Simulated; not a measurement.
Theory: DFT PBE, scalar-relativistic, plane waves, PAW. Settings: cutoff 420 eV, Γ-centred meshes spaced at most about 0.3 Å⁻¹, and about 0.25 Å⁻¹ or finer for metals (2π included), Gaussian smearing. No spin polarisation.

Each guess is relaxed in cell and atoms at zero pressure, on a coarse mesh first where it starts far from rest and then on a converged one. The steps can't lower the symmetry of the start, but it can rise. Energies are static (0 K, no zero-point motion).

Two unrelaxed guesses for SrAgI3:

A.

```xyz
5
Lattice="5.7347 0.0000 0.0000 -2.8673 4.9664 0.0000 0.0000 0.0000 8.0143" Properties=species:S:1:pos:R:3 pbc="T T T"
Sr    0.0000    0.0000    4.0072
Ag    0.0000    0.0000    0.0000
I     2.8673    0.0000    4.0072
I    -1.4337    2.4832    4.0072
I     1.4337    2.4832    4.0072
```

B.

```xyz
5
Lattice="5.4066 0.0000 0.0000 0.0000 5.4066 0.0000 0.0000 0.0000 7.3697" Properties=species:S:1:pos:R:3 pbc="T T T"
Sr    0.0000    0.0000    3.6848
Ag    0.0000    0.0000    0.0000
I     2.7033    2.7033    3.6848
I     2.7033    0.0000    0.0000
I     0.0000    2.7033    0.0000
```

Question: Do they relax into the same structure? If not, which is lower?

Answer: No. B ends lower, by 0.39 eV/atom. A: P6/mmm at 45.7 Å³/atom → P6/mmm at 53.9 Å³/atom; B: P4/mmm at 43.1 Å³/atom → P4/mmm at 40.9 Å³/atom. Counting I atoms around Ag and Sr (those within 1.25 times the shortest such distance or 1.15 times the sum of covalent radii, 1.27 where that leaves under three; a plus sign parts nearer from farther groups; the shortest distance is added where it exceeds 1.18 times the sum of covalent radii), the end of A has Sr 6, Ag 12 from 4.7 Å and the end of B has Sr 4+8, Ag 4. End of A. Conventional cell: a = 6.985 Å, c = 6.379 Å. Sr is surrounded by 2 Ag at 3.19 Å and 6 I at 3.49 Å; Ag is surrounded by 2 Sr at 3.19 Å; I has 4 I at 3.49 Å and 2 Sr at 3.49 Å. End of B. Conventional cell: a = 5.526 Å, c = 6.704 Å. Around Sr lie 2 Ag at 3.35 Å, 4 I at 3.91 Å and 8 I at 4.34 Å; Ag is surrounded by 4 I at 2.76 Å and 2 Sr at 3.35 Å; I on a site of symmetry 4/mmm has 4 Sr at 3.91 Å and 8 I at 4.34 Å; 1 more site not described.

Ends held by symmetry can be saddle points. Neither end is the lowest form computed: that has space group Cm (No. 8) and lies 0.40 eV/atom below the better end. Spin–orbit coupling, which can matter for I, is left out. Some structure types and database cells were kept out of the candidates from the start, so a known form may be missing.
